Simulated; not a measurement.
These are results of an electronic-structure code, DFT PBE, scalar-relativistic, plane waves, PAW, not measurements. All cells share a 420 eV cutoff and Γ-centred k meshes spaced at most about 0.3 Å⁻¹ (about 0.25 or finer for metals, 2π included). Collinear spin in cells that started with moments and kept them past the coarse steps, no spin elsewhere.

These are static total energies at zero pressure. All come from trial cells, and lower structures may exist.

Question: These unrelaxed guesses for In2WS3 are each relaxed within their symmetry. Order them by the energy at which they end, lowest first.
A.

```
CELL_PARAMETERS angstrom
2.84015 -5.11140 0.00000
2.84015 5.11140 0.00000
0.00000 0.00000 4.68769
ATOMIC_POSITIONS crystal
In 0.50000 0.00000 0.50000
In 0.00000 0.50000 0.50000
W 0.00000 0.00000 0.00000
S 0.67796 0.32204 0.00000
S 0.32204 0.67796 0.00000
S 0.50000 0.50000 0.50000
```

B.

```
CELL_PARAMETERS angstrom
6.43052 0.00000 0.00000
-3.21526 5.56899 0.00000
0.00000 0.00000 3.72984
ATOMIC_POSITIONS crystal
In 0.66667 0.33333 0.50000
In 0.33333 0.66667 0.50000
W 0.00000 0.00000 0.50000
S 0.00000 0.50000 0.00000
S 0.50000 0.50000 0.00000
S 0.50000 0.00000 0.00000
```

C.

```
CELL_PARAMETERS angstrom
5.94800 0.00000 0.00000
-2.97400 5.15112 0.00000
0.00000 0.00000 5.06613
ATOMIC_POSITIONS crystal
In 0.33333 0.66667 0.68368
In 0.66667 0.33333 0.31632
W 0.00000 0.00000 0.50000
S 0.00000 0.50000 0.00000
S 0.50000 0.00000 0.00000
S 0.50000 0.50000 0.00000
```

D.

```
CELL_PARAMETERS angstrom
3.81344 0.00000 0.00000
0.00000 3.81344 0.00000
0.00000 0.00000 8.29963
ATOMIC_POSITIONS crystal
In 0.50000 0.50000 0.26656
In 0.00000 0.00000 0.73394
W 0.50000 0.50000 0.62362
S 0.50000 0.00000 0.99831
S 0.00000 0.50000 0.99831
S 0.00000 0.00000 0.37926
```

Answer: D (ends in P4mm, 0 meV/atom), A (ends in Cmmm, 205 meV/atom), B (ends in P6/mmm, 0.61 eV/atom), C (ends in P-3m1, 0.66 eV/atom). Even the lowest end lies +0.30 eV/atom against the elements.

Spin–orbit coupling, which can matter for W, is left out. A magnetic state wasn't ruled out in cells without spin, among them P4mm. Another magnetic order may lie lower. Cells relaxed within their symmetry can be saddle points. Some structure types and database cells were kept out of the candidates from the start, so a known form may be missing.

Time and hardware: 4 of the runs behind this (PBE cell relaxation; inputs of 6 atoms) took 3.3 to 8.6 min of wall time each, on one thread of Intel Xeon Platinum 8259CL (Skylake/Cascade Lake). Launch command: `dft run input.yaml --threads 1 --pin off --max-ram 2560MiB --backend cpu --events-out ev --progress --plain --runs-dir out`. The hosts were shared, so the times are rough. The program was a development build.
